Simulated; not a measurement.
## Trial structures of GeSb3Te: starts and ends

All numbers below come from an electronic-structure code, DFT PBE, scalar-relativistic, plane waves, PAW. All cells share a 420 eV cutoff and Γ-centred k meshes spaced at most about 0.3 Å⁻¹ (about 0.25 or finer for metals, 2π included). No spin polarisation in the final relaxations.

Each guess was relaxed in cell and atoms at zero pressure, within the symmetry of its start. These are static total energies at zero pressure. Coordination counts all near atoms (for each partner element, those within 1.25 times its shortest distance or 1.15 times the sum of covalent radii, where it is the nearest in units of that sum or under 1.3; a plus sign parts groups by distance over the sum of covalent radii; the shortest distance is added where it exceeds 1.18 times the sum of covalent radii; a slash parts the counts of unlike sites).

```csv
guess,made from,start group,V start (Å³/atom),end group,V end (Å³/atom),coordination at the end,gap on mesh (eV),E over the lowest end (meV/atom)
1,ErBRh3 type,Pm-3m,28.3,?,?,?,?,?
2,random cell,R-3m,33.5,R-3m,32.3,"Ge 6, Sb 8, Te 6",0,121
3,NdBPt3 type,P4mm,27.4,P4mm,29.6,"Ge 5, Sb 5/6+2, Te 4",0,0
4,TlTcO3 type,Pm-3m,23.9,Pm-3m (antiperovskite),30.8,"Ge 6, Sb 2, Te 12 from 3.8 Å",0,418
```

Guess 1 as it starts:

```cif
data_structure
_symmetry_space_group_name_H-M 'Pm-3m'
_symmetry_Int_Tables_number 221
_cell_length_a 5.2134
_cell_length_b 5.2134
_cell_length_c 5.2134
_cell_angle_alpha 90.000
_cell_angle_beta 90.000
_cell_angle_gamma 90.000
_cell_volume 141.70
loop_
_atom_site_label
_atom_site_type_symbol
_atom_site_symmetry_multiplicity
_atom_site_Wyckoff_symbol
_atom_site_fract_x
_atom_site_fract_y
_atom_site_fract_z
_atom_site_occupancy
Ge1 Ge 1 a 0.00000 0.00000 0.00000 1
Sb1 Sb 3 c 0.00000 0.50000 0.50000 1
Te1 Te 1 b 0.50000 0.50000 0.50000 1
```

Q: Predict the end of this guess and its energy over the lowest end.

A: It ends in the antiperovskite type, space group Pm-3m (No. 221), with a = 5.696 Å, 37.0 Å³/atom and no gap. It lies 0.81 eV/atom over the lowest end, above guess 4 and so the highest of the set. Counting all near atoms, this end has Ge 12 from 4.0 Å, Sb 2, Te 6 and the lowest (guess 3) has Ge 5, Sb 5/6+2, Te 4.

```yaml
crystal:
  lattice:
    - [5.69600, 0.00000, 0.00000]
    - [0.00000, 5.69600, 0.00000]
    - [0.00000, 0.00000, 5.69600]
  atoms:
    - { symbol: Ge, position: [0.00000, 0.00000, 0.00000] }
    - { symbol: Sb, position: [0.00000, 0.50000, 0.50000] }
    - { symbol: Sb, position: [0.50000, 0.00000, 0.50000] }
    - { symbol: Sb, position: [0.50000, 0.50000, 0.00000] }
    - { symbol: Te, position: [0.50000, 0.50000, 0.50000] }
```

Formation energies are uncorrected and refer to the elements' standard structures at the same level.

Q: Is the lowest end bound against the elements?

A: No: its formation energy is +0.20 eV/atom. The separate elements lie lower, so it is unstable against them.

No dispersion correction is applied, so the spacing and binding between layers, chains or molecules are poorly described (P4mm), and this can change margins and order among such cells. Spin–orbit coupling, which can matter for Sb and Te, is left out. A magnetic state wasn't ruled out in cells without spin, among them P4mm, R-3m, Pm-3m at 30.8 Å³/atom, Pm-3m at 37.0 Å³/atom. The reference form of Te is held partly by dispersion forces, which this level lacks. Cells relaxed within their symmetry can be saddle points. A lower structure may well exist outside this small set. Some candidate types were left out of the draw beforehand, so a known form may be missing.

Timing: 4 of the runs behind this (PBE cell relaxation; inputs of 5 atoms) needed 62 s to 5 min of wall time each, on one thread of Intel Xeon at 2.7 GHz. Launch command: `dft run input.yaml --threads 1 --pin off --max-ram 2560MiB --backend cpu --events-out ev --progress --plain --runs-dir out`. The hosts were shared, so the times are rough. The program was a development build.
